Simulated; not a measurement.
# NbN — field gradients at the nuclei

The cell is a COD entry, its atoms then relaxed with PBE in this cell.

```
Nb N
1.0
     2.96700    0.00000    0.00000
    -1.48350    2.56950    0.00000
     0.00000    0.00000    5.53800
Nb N
2 2
Direct
  0.33333 0.66667 0.25000
  0.66667 0.33333 0.75000
  0.00000 0.00000 0.00000
  0.00000 0.00000 0.50000
```

Atoms are numbered from 1 in the order listed; like atoms form one site, named after its first atom.

Method: Kohn–Sham DFT, PBE, plane waves and PAW, with spin–orbit coupling, 420 eV cutoff, Γ-centred 18×18×9 k-points, Fermi–Dirac smearing 0.05 eV. Start moments as typed (μB): 2 on each Nb, none on the rest.

Conventions: |V_zz| ≥ |V_yy| ≥ |V_xx|, η = (V_xx − V_yy)/V_zz, C_Q = eQV_zz/h.

Nb-93: I = 9/2, Q = -320.0 mb; N-14: I = 1, Q = 20.44 mb. Nuclear quadrupole moments: year-2017 set (Pyykkö).

Problem. Give the quadrupolar parameters of the distinct sites.

Solution. 

```json
{"site": "Nb", "atoms (order as listed)": "1, 2", "first shell": "6 N at 2.20 Å", "V_zz (10²¹ V/m²)": "3.85", "η": "0.00", "C_Q (MHz)": "-29.8"}
{"site": "N", "atoms (order as listed)": "3, 4", "first shell": "6 Nb at 2.20 Å", "V_zz (10²¹ V/m²)": "-0.80", "η": "0.00", "C_Q (MHz)": "-0.395"}
```

An axis of threefold or higher order runs through Nb and N, so V_zz lies along it and η is zero.

At this cell the PBE pressure is 5 GPa, so with PBE the cell would grow if it were relaxed. The run finds no gap above 0.1 eV (a metal, or nearly one), so the gradients can move by 10 % or more with the k-mesh.

Cost: the run behind this (4 atoms in its input) took 94 s (wall time) on one thread of AMD EPYC 9R14 (Zen 4), with a peak memory of 0.87 GiB. Command: `dft run input.yaml --threads 1 --pin off --max-ram 3072MiB --backend cpu --events-out ev --progress --plain --runs-dir out`. The host was shared, and the program was a development build.
